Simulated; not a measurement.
**Sb started on an In site next to an As vacancy in zincblende InAs, 63 atoms, charge −1**

All numbers come from an electronic-structure code (PAW, plane waves, no spin–orbit coupling) at the single k point (¼, ¼, ¼) without its symmetry partners. The atoms were relaxed with PBEsol in a fixed cell; other functionals are single points on those atoms unless said otherwise. The valence top and gap of the host come from its small cell on a dense mesh, with the band extrema sought between the mesh points, lined up by the mean potential, PBEsol gap 0.00 eV, r²SCAN gap 0.14 eV. The charge correction uses an assumed dielectric constant of 15.1.

Cell: a = 12.175 Å, b = 12.175 Å, c = 12.175 Å, α = 90.00°, β = 90.00°, γ = 90.00°.

Nearest atoms after relaxation, from the placed atom (for vacancies from the middle of the vacant sites): As at 2.76 Å, As at 2.76 Å, In at 3.03 Å, As at 3.10 Å, In at 3.47 Å, In at 3.48 Å.

Chemical potentials μ are those of reference phases of the elements at zero temperature by the same functional (the usual solids, diamond for C, grey Sn, and the molecules H2, N2, O2, F2, Cl2, Br2 and S8).

```tsv
functional	E(defect) − E(host) − Σ nμ + q·E_VBM (eV)	monopole (eV)	alignment (eV)	formation energy at E_F = VBM (eV)	moment (μB)	wall time, shared host
PBEsol	2.63	0.11	0.04	2.78	0 (no spin)	49 s on NVIDIA H100 (relaxation)
```

Question: Estimate the formation energy and moment that r²SCAN gives on these atoms.

Answer: 3.67 eV at E_F = VBM (3.52 eV before the monopole term 0.11 eV and the alignment 0.04 eV), moment 0 (no spin).

Question: How does the monopole term follow by hand for this cubic cell?

Answer: q²·α·e²/(4πε₀)/(2εL) with the Madelung constant α = 2.837 and e²/4πε₀ = 14.40 eV·Å: 1 × 2.837 × 14.40 / (2 × 15.1 × 12.175) = 0.11 eV.

r²SCAN one-electron levels near the gap (the ten most localised at most), from the host's valence top, not corrected for the charge's images:

| level (eV) | spin | filling | atoms sharing it | element of the atom with most weight |
| --- | --- | --- | --- | --- |
| 0.10 | both | 2.00 | 17.1 | As |

All elements are taken at their own reference at once; growth conditions shift these energies, within the limits that competing phases set.

One k point and a cell of this size can leave errors of several tenths of an eV in such numbers.
